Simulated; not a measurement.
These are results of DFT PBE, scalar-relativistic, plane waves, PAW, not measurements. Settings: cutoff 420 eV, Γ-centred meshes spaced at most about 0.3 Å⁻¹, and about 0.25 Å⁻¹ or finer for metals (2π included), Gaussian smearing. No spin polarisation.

Temperature and zero-point effects are left out.

Two relaxed structures of Ta₂CN₄:

1.

```
CELL_PARAMETERS angstrom
3.52214 0.00000 0.00000
-1.76107 3.05026 0.00000
0.00000 0.00000 7.69710
ATOMIC_POSITIONS crystal
Ta 0.33333 0.66667 0.15014
Ta 0.66667 0.33333 0.84986
C 0.00000 0.00000 0.50000
N 0.00000 0.00000 0.33951
N 0.00000 0.00000 0.66049
N 0.66667 0.33333 0.12350
N 0.33333 0.66667 0.87650
```

2.

```
CELL_PARAMETERS angstrom
-1.59946 2.09753 6.93241
1.59946 -2.09753 6.93241
1.59946 2.09753 -6.93241
ATOMIC_POSITIONS crystal
Ta 0.79960 0.29960 0.50000
Ta 0.20040 0.70040 0.50000
C 0.00000 0.00000 0.00000
N 0.69936 0.69936 0.00000
N 0.30064 0.30064 0.00000
N 0.91159 0.91159 0.00000
N 0.08841 0.08841 0.00000
```

Problem. Which form is favoured at zero pressure, and by what margin per atom?

Solution. Cell 2 is lower, by 140 meV/atom. Cell 1 has space group P-3m1 (No. 164), 11.8 Å³/atom and no gap on its mesh; cell 2 has space group Immm (No. 71), 13.3 Å³/atom and no gap. Counting N atoms around C and Ta (those within 1.25 times the shortest such distance or 1.15 times the sum of covalent radii, 1.27 where that leaves under three; a plus sign parts nearer from farther groups), cell 1 has Ta 4+3, C 2 and cell 2 has Ta 6, C 2. The lower one is the more open, so pressure narrows the difference. In cell 1, Ta has 4 N at 2.04–2.11 Å, 3 N at 2.50 Å and 3 Ta at 3.08 Å; around C lie 2 N at 1.24 Å; around N on its first site lie 1 C at 1.24 Å, 1 N at 2.47 Å and 3 Ta at 2.50 Å; 1 more site not described. In cell 2, around Ta lie 6 N at 2.10–2.23 Å and 4 Ta at 2.97 Å; C is surrounded by 2 N at 1.23 Å; around N on its first site lie 4 Ta at 2.10–2.12 Å; 1 more site not described. Both come from invented guesses.

Spin–orbit coupling, which can matter for Ta, is left out. Cells relaxed within their symmetry can be saddle points.
